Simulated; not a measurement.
Stability checks on a candidate for Sn₃GeTe₄

The structure comes from a generated guess, relaxed at this level; another structure or a mixture of phases may lie lower.

These are results of DFT PBE, scalar-relativistic, plane waves, PAW, not measurements. The final run on the 8-atom cell used 420 eV, a Γ-centred 6×6×6 mesh, 0.01 eV smearing and no spin polarisation.

```cif
data_structure
_symmetry_space_group_name_H-M 'P 1'
_symmetry_Int_Tables_number 1
_cell_length_a 6.3784
_cell_length_b 6.3784
_cell_length_c 6.3784
_cell_angle_alpha 88.962
_cell_angle_beta 88.962
_cell_angle_gamma 88.962
_cell_volume 259.37
loop_
_atom_site_label
_atom_site_type_symbol
_atom_site_fract_x
_atom_site_fract_y
_atom_site_fract_z
_atom_site_occupancy
Sn1 Sn 0.50418 0.00473 0.00473 1
Sn2 Sn 0.00473 0.50418 0.00473 1
Sn3 Sn 0.00473 0.00473 0.50418 1
Ge1 Ge 0.48203 0.48203 0.48203 1
Te1 Te 0.03487 0.51702 0.51702 1
Te2 Te 0.51702 0.03487 0.51702 1
Te3 Te 0.51702 0.51702 0.03487 1
Te4 Te 0.01940 0.01940 0.01940 1
```

Formation energies are uncorrected and refer to the elements' standard structures at the same level. The references include grey tin.

Q: These tests were run: energy against the elements; phonons at Γ. What do they show?

A:

```csv
test,result
energy against the elements,−0.228 eV/atom
phonons at Γ,lowest optical mode 31 cm⁻¹
```

It fails none of these tests. Whether a mixture of other phases lies lower isn't tested here. Phonons away from Γ weren't computed.

These runs have no spin–orbit coupling, which can matter for Te. The reference form of Te is held partly by dispersion forces, which this level lacks. The run for the phonons used a 6×6×6 k mesh.

Wall times, where recorded: PBE single point (8 atoms), 2.1 s; PBE cell relaxation (2 runs, 8 atoms), 13 s each; PBE phonon run, 4.6 min. They ran on 4 threads of AMD EPYC 9R45 (Zen 5). Launch command: `dft run input.yaml --threads 4 --pin off --max-ram 8192MiB --backend cpu --events-out ev --progress --plain --runs-dir out`. This isn't a like-for-like benchmark. The hosts were shared, so the times are rough. The program was a development build.
